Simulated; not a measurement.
## LaO₂: relaxation

Launch command:

```bash
dft run input.yaml --threads 2 --pin off --max-ram 4096MiB --backend cpu --events-out ev --progress --plain --runs-dir out
```

The input file (plane waves):

```yaml
crystal:
  lattice:
    - [-0.01324875, 2.98291282, 2.89659313]
    - [2.92080217, 0.04583239, 2.837512]
    - [2.87234996, 2.87537847, 0.0942846]
  atoms:
    - { symbol: La, position: [0.013667, 0.028926, 0.027162] }
    - { symbol: O, position: [0.310264, 0.160841, 0.301495] }
    - { symbol: O, position: [0.78871, 0.840646, 0.757591] }
kpoints:
  mp_grid: { grid: [5, 6, 6], shift: [0.5, 0.5, 0.5] }
magnetization:
  spin_polarized: true
scf:
  occupations: { method: fermi_dirac }
  lower_state_search: "off"
hamiltonian:
  pseudopotentials: { kind: paw }
  xc: r2scan
basis:
  ecutwfc: 500
  fft_grid_basis: typed
relax:
  max_steps: 80
  cell: { p_target: 0.0 }
output:
  forces: true
  stress: true
  eigenvalues: true
  bader: true
  populations: true
  elf: true
  write_potential: true
  volumetric_format: npy
  dos:
    e_range: [-12, 8]
    de: 0.05
    projected: { site_lists: { La: [La], O: [O] } }
checkpoint:
  read: saved_state
```

Origin of the cell: a known structure type with other elements, at an estimated volume, so it need not be a known compound.

The smearing width isn't typed, so it takes its default of 0.1 eV.

The saved state is a converged single point of the same cell, with its larger moments on O2 up, O3 up.

Steps («new basis» is an SCF on plane waves selected anew at the same cell):

| step | ΔF (meV/atom) | max force component (eV/Å) | P (GPa) | volume (Å³) | SCF iterations | step was |
| --- | --- | --- | --- | --- | --- | --- |
| 1 | 0.0 | 1.118 | 4.97 | 47.54 | 9 | accepted |
| 2 | -144.4 | 0.423 | 0.35 | 47.88 | 12 | accepted |
| 3 | -182.8 | 0.285 | 2.05 | 47.03 | 11 | accepted |
| 4 | -194.1 | 0.105 | -1.80 | 48.29 | 9 | accepted |
| 5 | -197.3 | 0.037 | -0.60 | 47.74 | 9 | accepted |
| 6 | -197.7 | 0.003 | -0.05 | 47.51 | 7 | accepted |
| 7 | -197.7 | 0.005 | 0.03 | 47.47 | 6 | accepted |
| 8 | -197.7 | 0.001 | 0.00 | 47.48 | 5 | accepted |
| 9 | -197.6 | 0.001 | 0.03 | 47.48 | 8 | new basis |
| 10 | -197.6 | 0.000 | 0.00 | 47.49 | 5 | accepted |
| 11 | -197.6 | 0.000 | 0.00 | 47.49 | 6 | new basis |

The starting structure.

Space group P1 (No. 1); the run's cell has a = 4.158 Å, b = 4.072 Å, c = 4.065 Å, α = 57.94°, β = 58.58°, γ = 60.58°. Shortest distances: La–O 2.31 Å, O–O 2.42 Å.

The relaxed structure.

Space group Immm (No. 71); the run's cell has a = 3.989 Å, b = 3.988 Å, c = 4.405 Å, α = 56.48°, β = 56.49°, γ = 62.66°. Shortest distances: O–O 2.41 Å, La–O 2.50 Å.

```yaml
crystal:
  lattice:
    - [0.09299, 3.02941, 2.59325]
    - [3.02563, 0.09655, 2.59647]
    - [3.11460, 3.11471, -0.00944]
  atoms:
    - { symbol: La, position: [0.03755, 0.01014, 0.02875] }
    - { symbol: O, position: [0.26964, 0.24207, 0.29665] }
    - { symbol: O, position: [0.80546, 0.77821, 0.76085] }
```

* Free energy lowered by: 197.6 meV/atom
* Volume change: -0.11 %
* Final pressure: 0.00 GPa
* Relaxation steps listed: 11
* Site moments at the end (small spheres, which read low): O2 +0.5, O3 +0.5 μB
* Total moment: 1.00 μB

Caveats: no spin-orbit coupling, though heavy elements are present; the k mesh is coarse if the cell is a metal; the magnetic state was chosen at the start cell and may not be the lowest after relaxing.

It ran for 280 s of wall time on 2 CPU thread(s) of a shared host, from a saved density.
